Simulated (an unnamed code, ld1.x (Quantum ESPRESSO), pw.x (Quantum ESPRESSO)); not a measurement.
# Equation-of-state test of one TM potential (thallium (Tl))

```
Element                 : thallium
Generator               : ld1.x (Quantum ESPRESSO) 7.5
Type                    : norm-conserving Troullier–Martins (Kleinman–Bylander form)
Functional              : PBE
Relativity              : scalar-relativistic
Frozen core             : [Xe] 4f14
Valence charge          : 13
Reference configuration : 5d10 6s2 6p1
Partial waves           : 6p (bound): rc 2.90 bohr; 5d (bound): rc 1.25 bohr; 6s (bound): rc 1.75 bohr
Local potential         : the s channel
Core correction         : Bessel-smoothed model core, default radius (core density twice the valence density)
```

Atomic tests: cutoffs needed: 80 Ry and 100 Ry (the cutoffs (Ry, on a coarse ladder) from which the occupation-weighted sum of valence levels, in a spherical-Bessel basis at the reference potential, stays within 10 and 1 mRy of its value at 400 Ry); ghost test: no extra level below or beside the all-electron valence levels (p, d, s, f tested) (spherical-Bessel basis up to 400 Ry, 20 bohr box); largest excitation error: -129 meV (all-electron minus pseudo) for 5d9 6s2 6p2, out of 7 test configurations.

Crystal test: bcc Tl in pw.x 7.5, no spin, 12³ k-points, Fermi–Dirac smearing 0.01 Ry, cutoffs 120/480 Ry. The lattice is a test structure that the element need not adopt, and mesh and smearing are coarse.

pw.x input:

```
&control
  calculation='scf', prefix='x', pseudo_dir='./', outdir='./tmp', tstress=.true., disk_io='low'
/
&system
  ibrav=0, nat=1, ntyp=1, ecutwfc=120, ecutrho=480, nbnd=14,
  occupations='smearing', smearing='fd', degauss=0.01
/
&electrons
  conv_thr=1e-09, mixing_beta=0.4, electron_maxstep=70
/
ATOMIC_SPECIES
Tl 1.0 Tl.UPF
CELL_PARAMETERS angstrom
  -1.99534333 1.99534333 1.99534333
  1.99534333 -1.99534333 1.99534333
  1.99534333 1.99534333 -1.99534333
ATOMIC_POSITIONS crystal
Tl 0.0000 0.0000 0.0000
K_POINTS automatic
12 12 12 0 0 0
```

```bash
pw.x < Tl.scf.in > Tl.scf.out
```

**Question.** How does the run end?

**Answer.** It converges; the pressure is -0.05 GPa against -0.21 GPa from all-electron LAPW.  The log shows:

```
     lattice parameter (alat)  =       6.5310  a.u.
     unit-cell volume          =     214.4418 (a.u.)^3
     number of electrons       =        13.00
     number of Kohn-Sham states=           14
     kinetic-energy cutoff     =     120.0000  Ry
     charge density cutoff     =     480.0000  Ry
     scf convergence threshold =      1.0E-09
     Exchange-correlation= PBE
     number of k points=    72  Fermi-Dirac smearing, width (Ry)=  0.0100
     iteration #  1     ecut=   120.00 Ry     beta= 0.40
     total energy              =    -153.05371357 Ry
     estimated scf accuracy    <       0.00469645 Ry
     iteration #  2     ecut=   120.00 Ry     beta= 0.40
     total energy              =    -153.05410647 Ry
     estimated scf accuracy    <       0.00043045 Ry
     iteration #  3     ecut=   120.00 Ry     beta= 0.40
     total energy              =    -153.05416623 Ry
     estimated scf accuracy    <       0.00004147 Ry
     iteration #  4     ecut=   120.00 Ry     beta= 0.40
     total energy              =    -153.05416753 Ry
     estimated scf accuracy    <       0.00000017 Ry
     iteration #  5     ecut=   120.00 Ry     beta= 0.40
     total energy              =    -153.05416756 Ry
     estimated scf accuracy    <       0.00000003 Ry
     iteration #  6     ecut=   120.00 Ry     beta= 0.40
     total energy              =    -153.05416756 Ry
     estimated scf accuracy    <          3.5E-09 Ry
     iteration #  7     ecut=   120.00 Ry     beta= 0.40
     the Fermi energy is     9.3028 ev
!    total energy              =    -153.05416756 Ry
     estimated scf accuracy    <          2.8E-11 Ry
     smearing contrib. (-TS)   =      -0.00256010 Ry
     The total energy is F=E-TS. E is the sum of the following terms:
     one-electron contribution =     -23.47746810 Ry
     hartree contribution      =      22.35820545 Ry
     xc contribution           =     -70.37743273 Ry
     ewald contribution        =     -81.55491209 Ry
     convergence has been achieved in   7 iterations
          total   stress  (Ry/bohr**3)                   (kbar)     P=       -0.48
```

One of the runs behind this took 2.4 s on one thread of Intel Xeon 6975P-C. The machine was shared, so the time is rough.
